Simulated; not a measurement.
**O-17 NMR of the central transition in Mg₃Si₂H₄O₉**

Cell: an entry of the Crystallography Open Database (COD), ions relaxed with PBE at fixed cell.

Space group P31m (No. 157); a = 5.3250, c = 7.2590 Å, γ = 120.00°.

```csv
site,Wyckoff,site symmetry,x,y,z
Mg,3c,..m,0.3311,0.0000,0.4623
Si,2b,3..,0.3333,0.6667,0.0769
H6,3c,..m,0.6501,0.0000,0.7294
H9,1a,3.m,0.0000,0.0000,0.1738
O10,2b,3..,0.3333,0.6667,0.2977
O12,3c,..m,0.5130,0.0000,0.9913
O15,3c,..m,0.6650,0.0000,0.5964
O18,1a,3.m,0.0000,0.0000,0.3067
```

One atom of each set is listed.

All values are calculated (DFT, r2SCAN, plane waves and PAW, scalar-relativistic, 500 eV cutoff, Γ-centred 5×5×4 k-points, Fermi–Dirac smearing 0.02 eV), not measured.

O-17 has I = 5/2 and Q = -25.58 mb (Pyykkö 2018); at 18.8 T its Larmor frequency is ν₀ = 108.6 MHz. Only the quadrupole interaction is simulated: positions count from each site's isotropic chemical shift, and J coupling is left out, as are shift anisotropy and dipolar coupling, which fast spinning averages.

**Question.** What does the O-17 spectrum (fast magic-angle spinning) show for each site?

**Answer.** 

```json
{"site": "O10", "first shell": "1 Si at 1.60 Å, 3 Mg at 2.14 Å", "C_Q (MHz)": "-3.19", "η": "0.00", "P_Q (MHz)": "3.19", "δ_QIS (ppm)": "-5.18", "breadth (kHz)": "1.21"}
{"site": "O12", "first shell": "2 Si at 1.66 Å, angle 136°; also 1 H at 2.04 Å", "C_Q (MHz)": "-5.64", "η": "0.28", "P_Q (MHz)": "5.72", "δ_QIS (ppm)": "-16.7", "breadth (kHz)": "4.14"}
{"site": "O15", "first shell": "1 H at 0.97 Å, 3 Mg at 2.02–2.03 Å", "C_Q (MHz)": "-8.03", "η": "0.00", "P_Q (MHz)": "8.03", "δ_QIS (ppm)": "-32.8", "breadth (kHz)": "7.64"}
{"site": "O18", "first shell": "1 H at 0.96 Å, 3 Mg at 2.09 Å", "C_Q (MHz)": "-8.94", "η": "0.00", "P_Q (MHz)": "8.94", "δ_QIS (ppm)": "-40.7", "breadth (kHz)": "9.47"}
```

δ_QIS = −(ν_Q²/30ν₀²)[I(I+1) − 3/4](1 + η²/3) × 10⁶ ppm with ν_Q = 3|C_Q|/[2I(2I−1)]; it falls as 1/B₀² in ppm, and the breadth as 1/B₀ in kHz.

An axis of threefold or higher order runs through O10 and O18, so V_zz lies along it and η is zero. At O12 V_zz runs parallel to the line that joins its two neighbours (within 1°). At O15 V_zz points along its shortest bond, to H (within 1°).

The largest force is 0.4 eV/Å, so the atoms aren't at the calculated equilibrium and relaxing them would move these values. The entry's hydrogen positions were far off; the other atoms hardly move on relaxation.

The run took 27 s of wall time (27 s of CPU time) and 0.85 GiB at its peak, on 1 thread of Intel Xeon 6975P-C (Granite Rapids) (x86_64; 44 cores open to the job, memory cap 2.5 GiB, no GPU), a shared host with a load of 0.7 a core.
